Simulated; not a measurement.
The calculation used an electronic-structure code, DFT PBE, scalar-relativistic, plane waves, PAW. All cells share a 420 eV cutoff and Γ-centred k meshes spaced at most about 0.3 Å⁻¹ (about 0.25 or finer for metals, 2π included). No spin polarisation.

Each guess is relaxed in cell and atoms at zero pressure, on a coarse mesh first where it starts far from rest and then on a converged one. The steps can't lower the symmetry of the start, but it can rise. Energies are static (0 K, no zero-point motion).

Two unrelaxed guesses for Al3B2P:

Guess 1.

```
CELL_PARAMETERS angstrom
3.42292 0.00000 0.00000
-1.71146 2.96433 0.00000
0.00000 0.00000 8.31169
ATOMIC_POSITIONS crystal
Al 0.33333 0.66667 0.15392
Al 0.66667 0.33333 0.84608
Al 0.00000 0.00000 0.50000
B 0.33333 0.66667 0.67351
B 0.66667 0.33333 0.32649
P 0.00000 0.00000 0.00000
```

Guess 2.

```
CELL_PARAMETERS angstrom
5.51106 0.00000 0.00000
-2.75553 4.77272 0.00000
0.00000 0.00000 3.04519
ATOMIC_POSITIONS crystal
Al 0.50000 0.00000 0.50000
Al 0.50000 0.50000 0.50000
Al 0.00000 0.50000 0.50000
B 0.33333 0.66667 0.00000
B 0.66667 0.33333 0.00000
P 0.00000 0.00000 0.00000
```

**Question.** Where do they end, and which end is lower?

**Answer.** Guess 1 ends lower, by 188 meV/atom. Guess 1: P-3m1 at 14.1 Å³/atom → P-3m1 at 13.0 Å³/atom; Guess 2: P6/mmm at 13.3 Å³/atom → P6/mmm at 14.0 Å³/atom. Counting B or P atoms around Al (for each partner element, those within 1.25 times its shortest distance or 1.15 times the sum of covalent radii, where it is the nearest in units of that sum or under 1.3), the end of guess 1 has Al 6 and the end of guess 2 has Al 4. End of guess 1. Conventional cell: a = 3.351 Å, c = 8.001 Å. Al on a site of symmetry 3m has 3 B at 2.25 Å and 3 P at 2.57 Å; B is surrounded by 6 Al at 2.25–2.26 Å; around P lie 6 Al at 2.57 Å; 1 more site not described. End of guess 2. Conventional cell: a = 6.106 Å, c = 2.598 Å. Around Al lie 4 B at 2.19 Å; B is surrounded by 6 Al at 2.19 Å and 2 B at 2.60 Å; P is surrounded by 2 P at 2.60 Å.

Ends held by symmetry can be saddle points. Even the lowest of the cells shown lies +0.30 eV/atom against the elements. Some candidate types were left out of the draw beforehand, so a known form may be missing.
